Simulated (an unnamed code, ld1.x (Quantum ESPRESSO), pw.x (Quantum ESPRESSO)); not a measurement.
**From atom to crystal: ultrasoft potential for P (Z = 15)**

ld1.x (Quantum ESPRESSO) 7.5 input, shortened:

```
&input
   title='P', zed=15., rel=1, dft='PBE', iswitch=3,
   config='[Ne] 3s2 3p3 3d-2'
 /
 &inputp
   pseudotype=3, tm=.true., lloc=-2, rcloc=1.50,
   nlcc=.false.,
   which_augfun='PSQ', rmatch_augfun_nc=.true.
 /
5
3S  1  0   2.00   0.00  1.40  1.85  0.0
3S  1  0   0.00  -0.50  1.40  1.85  0.0
3P  2  1   3.00   0.00  1.20  1.70  0.0
3P  2  1   0.00   1.60  1.20  1.70  0.0
3D  3  2  -2.00  -0.05  1.50  1.90  0.0
 &test
   configts(1)='3s2 3p3'
 /
```

Atomic tests: cutoffs needed: 12 Ry and 21 Ry (the cutoffs (Ry, on a coarse ladder) from which the occupation-weighted sum of valence levels, in a spherical-Bessel basis at the reference potential, stays within 10 and 1 mRy of its value at 400 Ry); ghost test: no extra level below or beside the all-electron valence levels (s, p, d, f tested) (spherical-Bessel basis up to 400 Ry, 20 bohr box); largest excitation error: +107 meV (all-electron minus pseudo) for 3s1 3p0, out of 7 test configurations.

Crystal test: fcc P in pw.x 7.5, no spin, 14³ k-points, Fermi–Dirac smearing 0.01 Ry, cutoffs 40/340 Ry. The reference is all-electron LAPW (unnamed code) with the same functional, mesh and smearing; V0 and B0 come from Birch–Murnaghan fits to the pressures at five volumes. Errors are pseudo minus all-electron; Δ is the rms difference of the E(V) curves that follow from these fits, minima aligned, over ±6 % about the mean V0. Mesh and smearing are coarse, so the numbers serve the comparison and aren't converged zero-temperature values; the lattice is a test structure that the element need not adopt.

```
V (Å³/atom)  P all-electron (GPa)  P pseudo (GPa)
     14.029                  3.66            3.90
     14.398                  1.11            1.40
     14.767                 -1.13           -0.88
     15.136                 -3.12           -2.90
     15.505                 -4.89           -4.71
```

All-electron: a0 = 3.878 Å (V0 = 14.58 Å³/atom), B0 = 88.9 GPa.

Pseudopotential: mean pressure error (GPa): +0.24; a0 (Å): 3.882; a0 error (%): +0.10; B0 error (%): -0.5; Δ (meV/atom): 0.8.

At the middle volume, how do free energy and pressure move when the wave cutoff is lowered (ecutrho held at 340 Ry)?

```csv
cutoff (Ry),shift of F (meV/atom),shift of P (GPa)
18,+32.1,-0.64
24,+5.8,-0.22
32,+0.8,-0.02
```

The run at the middle volume (104 k-points, 6 iterations) took about 4.7 s on one core of a shared host (Neoverse-V2, 96 threads, 742 GiB, load 53).
